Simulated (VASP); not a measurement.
# Settings for InAs: Bader charges

InAs, F-43m (no. 216), 2 atoms in the cell. PBE, Bader analysis of the density; PAW potentials In_d, As (PBE set). VASP 6.6.1.

Wanted: Bader charges within 0.02 e; Bader volumes within 2 %.

Bader charges: positive where electrons are lost; found after the run by Yu and Trinkle's weights, with regions from AECCAR0 + AECCAR2 (from CHGCAR where LAECHG is off, as in the naive input) and electrons from CHGCAR.

POSCAR:
```
InAs
1.0
    0.0000000000      3.0180000000      3.0180000000
    3.0180000000      0.0000000000      3.0180000000
    3.0180000000      3.0180000000      0.0000000000
In As
1 1
Direct
    0.0000000000      0.0000000000      0.0000000000
    0.7500000000      0.7500000000      0.7500000000
```

The series start from Fine FFT grid: 70 × 70 × 70; Cutoff ENCUT (eV): 500; k mesh: 6 × 6 × 6; PREC: Accurate. Each series keeps the choices made before it, and each single choice may use up half of a tolerance.

## Fine FFT grid

| Fine FFT grid | Bader charges, largest deviation (e) | Bader volumes, largest deviation against the largest value | SCF iterations |
|---|---|---|---|
| 36 × 36 × 36 | 0.023 | 0.69 % | 12 |
| 48 × 48 × 48 | 0.014 | 0.43 % | 12 |
| 70 × 70 × 70 | 0.007 | 0.22 % | 12 |
| 96 × 96 × 96 | 0.003 | 0.096 % | 12 |
| 140 × 140 × 140 (reference) | 0.000 | 0 % | 12 |

Chosen: 70 × 70 × 70, the loosest value from which every tighter one stays within half of the tolerance.

## Cutoff ENCUT (eV)

| Cutoff ENCUT (eV) | Bader charges, largest deviation (e) | Bader volumes, largest deviation against the largest value | SCF iterations |
|---|---|---|---|
| 300 | 0.007 | 0.0064 % | 12 |
| 400 | 0.000 | 0.061 % | 12 |
| 500 | 0.000 | 0.0064 % | 12 |
| 700 (reference) | 0.000 | 0 % | 12 |

Chosen: 300.

## k mesh

| k mesh | Bader charges, largest deviation (e) | Bader volumes, largest deviation against the largest value | SCF iterations | Time (s) |
|---|---|---|---|---|
| 3 × 3 × 3 | 0.040 | 0.69 % | 12 | 6.1 |
| 5 × 5 × 5 | 0.008 | 0.15 % | 12 | 4.7 |
| 6 × 6 × 6 | 0.004 | 0.07 % | 12 | 5.2 |
| 8 × 8 × 8 | 0.001 | 0.016 % | 12 | 6.9 |
| 11 × 11 × 11 (reference) | 0.000 | 0 % | 12 | 9.4 |

Chosen: 5 × 5 × 5.

## PREC

| PREC | Bader charges, largest deviation (e) | Bader volumes, largest deviation against the largest value | SCF iterations | Time (s) |
|---|---|---|---|---|
| Accurate | 0.000 | 0 % | 12 | 4.7 |
| Normal | 0.000 | 0.0032 % | 12 | 5.9 |

Chosen: Accurate; no other choice that stays within half of the tolerance saves 30 % of the time.

## All choices together

| Input | Bader charges, largest deviation (e) | Bader volumes, largest deviation against the largest value |
|---|---|---|
| pseudo valence density as the reference, default grid (naive) | 0.001 | 0.13 % |
| chosen settings | 0.006 | 0.061 % |
| reference settings throughout | 0.000 | 0 % |

The tolerance is met.

Values of the reference run: Bader charges: 0.7319, -0.7319 e; Bader volumes: 23.69, 31.29 Å³.

## The input

INCAR:
```
SYSTEM = InAs
  PREC = Accurate
  ENCUT = 300
  EDIFF = 1E-6
  ISMEAR = 0
  SIGMA = 0.02
  LASPH = .TRUE.
  LREAL = .FALSE.
  ALGO = Normal
  NELM = 120
  LWAVE = .FALSE.
  LCHARG = .TRUE.
  NBANDS = 16
  KPAR = 2
  GGA = PE
  LAECHG = .TRUE.
  LORBIT = 11
  NGXF = 66
  NGYF = 66
  NGZF = 66
```

KPOINTS:
```
Automatic mesh
0
Gamma
  5 5 5
  0 0 0
```

Commands:
```
cat potpaw_PBE.64/In_d/POTCAR potpaw_PBE.64/As/POTCAR > POTCAR
mpirun -np 2 vasp_std > vasp.out
# then, outside VASP: Bader regions from AECCAR0 + AECCAR2, electrons from CHGCAR
```

The naive input happens to agree within the tolerance here, in 3.7 s.

Limits: the charges usually drift with the spacing of the fine grid, so the finest grid run can still be off by some thousandths to hundredths of an electron.

The chosen input took VASP 6.6.1 4.7 s on 2 cores (Intel Xeon 6975P-C (Granite Rapids)), a shared host.
